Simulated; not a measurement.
Computed with an electronic-structure code, DFT PBE, scalar-relativistic, plane waves, PAW. Settings: cutoff 420 eV, Γ-centred meshes spaced at most about 0.3 Å⁻¹, and about 0.25 Å⁻¹ or finer for metals (2π included), Gaussian smearing. Spin is collinear in cells that carry moments; the others ran without spin or lost their moments.

These are static total energies at zero pressure.

Task: Order these relaxed structures of Lu4ZrO by energy, lowest first, with the energy over the lowest of them.
A.
(parallel moments up to 0.9 μB)
Space group F-43m (No. 216). a = 8.655 Å, b = 8.655 Å, c = 8.655 Å, α = 90.00°, β = 90.00°, γ = 90.00°
```csv
atom,site,symmetry,x,y,z
Lu,16e,.3m,0.3760,0.1240,0.8760
Zr,4c,-43m,0.2500,0.2500,0.2500
O,4a,-43m,0.0000,0.0000,0.0000
```

B.
(no moments)
Space group Cmmm (No. 65). a = 6.317 Å, b = 7.939 Å, c = 5.651 Å, α = 90.00°, β = 90.00°, γ = 90.00°
```tsv
atom	site	symmetry	x	y	z
Lu	4i	m2m	0.5000	0.3329	0.0000
Lu	4f	..2/m	0.2500	0.2500	0.5000
Zr	2b	mmm	0.5000	0.0000	0.0000
O	2d	mmm	0.0000	0.0000	0.5000
```

C.
(no moments)
Space group I4/mmm (No. 139). a = 6.673 Å, b = 6.673 Å, c = 6.988 Å, α = 90.00°, β = 90.00°, γ = 90.00°
| atom | site | symmetry | x | y | z |
| --- | --- | --- | --- | --- | --- |
| Lu | 8f | ..2/m | 0.2500 | 0.2500 | 0.2500 |
| Zr | 2b | 4/mmm | 0.0000 | 0.0000 | 0.5000 |
| O | 2a | 4/mmm | 0.0000 | 0.0000 | 0.0000 |

Result: B (0 meV/atom), C (334 meV/atom), A (925 meV/atom). Counting Lu or Zr atoms around O (for each partner element, those within 1.25 times its shortest distance or 1.15 times the sum of covalent radii, where it is the nearest in units of that sum or under 1.3; a plus sign parts groups by distance over the sum of covalent radii; the shortest distance is added where it exceeds 1.18 times the sum of covalent radii): B has O 4+4; C has O 8; A has O 12 from 3.6 Å. All come from invented guesses.

The magnetic state reached may not be the lowest. Cells relaxed within their symmetry can be saddle points. Some types were kept out of the candidates beforehand, so the set may lack a known form.
